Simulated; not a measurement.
The elements of this relaxed trial crystal are hidden behind letters.

```
lattice vectors (Å)
   2.1323   -6.0188    0.0000
   2.1323    6.0188    0.0000
   0.0000    0.0000   11.1805
fractional positions
X 0.1388 0.8612 0.5728
X 0.1388 0.8612 0.9272
X 0.8612 0.1388 0.0728
X 0.8612 0.1388 0.4272
Z 0.8315 0.1685 0.7500
Z 0.1685 0.8315 0.2500
Q 0.9508 0.0492 0.6191
Q 0.9508 0.0492 0.8809
Q 0.7179 0.2821 0.9002
Q 0.7179 0.2821 0.5998
Q 0.0492 0.9508 0.1191
Q 0.0492 0.9508 0.3809
Q 0.2821 0.7179 0.0998
Q 0.2821 0.7179 0.4002
Q 0.7181 0.2819 0.2500
Q 0.2819 0.7181 0.7500
```

These are results of DFT PBE, scalar-relativistic, plane waves, PAW, not measurements. Settings of the last relaxation (16-atom cell): 420 eV, 6×6×2 k points, Gaussian smearing of 0.02 eV, no spin polarisation.

- Space group: Cmcm (No. 63)
- Conventional cell: a = 4.265 Å, b = 12.038 Å, c = 11.181 Å
- Volume per atom: 17.94 Å³
- Density: 5.51 g/cm³
- Energy over the elements: −2.698 eV/atom
- Gap on the 6×6×2 mesh of the 16-atom cell: 2.85 eV

Energies are uncorrected and count from the elements' standard states at the same level.

**Question.** X is a lanthanide, Z is a p-block element of period 5 and Q is a p-block element of period 2. Which elements are they?

**Answer.** X = La, Z = Sn, Q = O, so the formula is La2SnO5. Density times volume gives a mean mass of 5.51 × 17.94/1.6605 = 59.5 u per atom, and this set has 59.6 u. Around La lie 4 O at 2.32–2.40 Å, 2 O at 2.59–2.63 Å, 3 Sn at 3.63–3.72 Å and 3 La at 3.72–3.79 Å; Sn has 6 O at 2.05–2.21 Å and 6 La at 3.63–3.72 Å; O on a site of symmetry m has 1 Sn at 2.05 Å, 2 La at 2.32–2.40 Å and 3 O at 2.81–2.93 Å; 2 more sites not described. Other sets within the hints have nearly the same mass, so mass alone doesn't settle it; this one was computed.

Kohn–Sham gaps at this level usually fall short of measured ones. A structure relaxed within its symmetry needn't be a true minimum. Another cell of the same search, in Pbam, lies 20 meV/atom lower, so this cell isn't the stable form at this level.

Cost: 3 of the runs behind this (PBE cell relaxation; inputs of 16 atoms) took 1.8 to 9.3 min of wall time each, on one thread of Arm Neoverse V1. Launch command: `dft run input.yaml --threads 1 --pin off --max-ram 2560MiB --backend cpu --events-out ev --progress --plain --runs-dir out`. The hosts were shared with other jobs. The program was a development build.
